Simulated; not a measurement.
**Property card of a GeCl2 sheet**

It was reached by relaxing an invented guess, and it needn't be the stable form of this composition.

Method: DFT PBE+D3(BJ), scalar-relativistic, plane waves, PAW. Plane waves to 420 eV, a k mesh through Γ of 6×6×1 on the computed 6-atom cell and Gaussian smearing (0.02 eV); no spin polarisation.

The sheet is periodic along a and b; c holds vacuum.

```xyz
6
Lattice="3.8916 0.0000 0.0000 -1.9458 3.3702 0.0000 0.0000 0.0000 41.7504" Properties=species:S:1:pos:R:3 pbc="T T F"
Ge    0.0000    0.0000    8.5059
Ge    0.0000    2.2468   14.4941
Cl    1.9458    1.1234    7.0138
Cl    0.0000    2.2468    9.9932
Cl    1.9458    1.1234   15.9862
Cl    0.0000    0.0000   13.0068
```

Energies over the elements count from the elements' standard structures at the same level (Cl₂ as a molecule), with no fitted energy shifts.

```yaml
Layer_group: p-3m1 (No. 72)
In-plane_cell: a = 3.892 Å, b = 3.892 Å, γ = 120.0°
Area_per_atom: 2.19 Å²
Thickness_between_the_outermost_nuclei: 8.97 Å
Formation_energy: −0.867 eV/atom
Band_gap_over_mesh_and_path: 2.65 eV
Löwdin_character_of_the_top_1_eV_of_the_valence_band: Cl 3p 73 %, Ge 4s 26 %
Löwdin_character_of_the_lowest_1_eV_of_the_conduction_band: Ge 4p 77 %, Cl 3p 12 %, Cl 3s 8 %
Bader_charges_e: Ge1 1.14, Ge2 1.14, Cl3 -0.57, Cl4 -0.57, Cl5 -0.57, Cl6 -0.57
```

Levels along Γ–M–K–Γ, in eV from a zero inside the gap, sorted by energy at each point. Points in fractions of the primitive reciprocal vectors: Γ (0.000 0.000 0.000), M (0.500 0.000 0.000), K (0.333 0.333 0.000).
| point | k (1/Å, with 2π) | band 25 | band 26 | band 27 | band 28 | band 29 | band 30 | band 31 |
| --- | --- | --- | --- | --- | --- | --- | --- | --- |
| Γ | 0.000 | -3.01 | -2.91 | -2.10 | -1.62 | 1.33 | 1.40 | 2.75 |
| - | 0.133 | -2.94 | -2.86 | -1.90 | -1.55 | 1.50 | 1.55 | 2.67 |
| - | 0.266 | -2.90 | -2.84 | -1.60 | -1.45 | 1.84 | 1.91 | 2.62 |
| - | 0.400 | -2.89 | -2.85 | -1.47 | -1.44 | 2.01 | 2.19 | 2.88 |
| - | 0.533 | -2.92 | -2.87 | -1.59 | -1.48 | 2.08 | 2.32 | 3.26 |
| - | 0.666 | -2.95 | -2.90 | -1.78 | -1.60 | 2.16 | 2.39 | 3.36 |
| - | 0.799 | -2.98 | -2.92 | -1.93 | -1.72 | 2.21 | 2.42 | 3.42 |
| M | 0.932 | -2.99 | -2.92 | -1.99 | -1.77 | 2.23 | 2.42 | 3.43 |
| - | 1.009 | -3.01 | -2.92 | -1.94 | -1.73 | 2.28 | 2.47 | 3.41 |
| - | 1.086 | -3.05 | -2.91 | -1.83 | -1.63 | 2.43 | 2.60 | 3.36 |
| - | 1.163 | -3.07 | -2.92 | -1.69 | -1.51 | 2.64 | 2.79 | 3.30 |
| - | 1.240 | -3.07 | -2.95 | -1.55 | -1.40 | 2.87 | 2.97 | 3.26 |
| - | 1.317 | -3.06 | -3.00 | -1.45 | -1.34 | 3.07 | 3.09 | 3.26 |
| - | 1.393 | -3.07 | -3.06 | -1.38 | -1.32 | 3.12 | 3.20 | 3.28 |
| K | 1.470 | -3.15 | -3.07 | -1.33 | -1.33 | 3.13 | 3.26 | 3.26 |
| - | 1.624 | -3.10 | -2.99 | -1.41 | -1.31 | 3.07 | 3.17 | 3.28 |
| - | 1.778 | -3.05 | -2.87 | -1.47 | -1.32 | 2.92 | 3.06 | 3.08 |
| - | 1.932 | -3.06 | -2.80 | -1.47 | -1.33 | 2.71 | 2.79 | 2.86 |
| - | 2.085 | -3.10 | -2.79 | -1.43 | -1.37 | 2.42 | 2.46 | 2.64 |
| - | 2.239 | -3.03 | -2.80 | -1.53 | -1.43 | 2.01 | 2.04 | 2.55 |
| - | 2.393 | -2.99 | -2.85 | -1.85 | -1.53 | 1.55 | 1.60 | 2.65 |
| Γ | 2.547 | -3.01 | -2.91 | -2.10 | -1.62 | 1.33 | 1.40 | 2.75 |

The last run used a 6×6×1 mesh for its 6-atom cell and Gaussian smearing of 0.02 eV. Kohn–Sham gaps at this level usually fall short of measured ones.

Timing: one of the runs behind this, the PBE+D3(BJ) single point (6 atoms in its input), took 64 s on one thread of Intel Xeon 6975P-C (Granite Rapids), with a peak memory of 0.9 GiB. Command: `dft run input.yaml --threads 1 --pin off --max-ram 2048MiB --backend cpu --events-out ev --progress --plain --runs-dir out`. The host was shared, and the program was a development build.
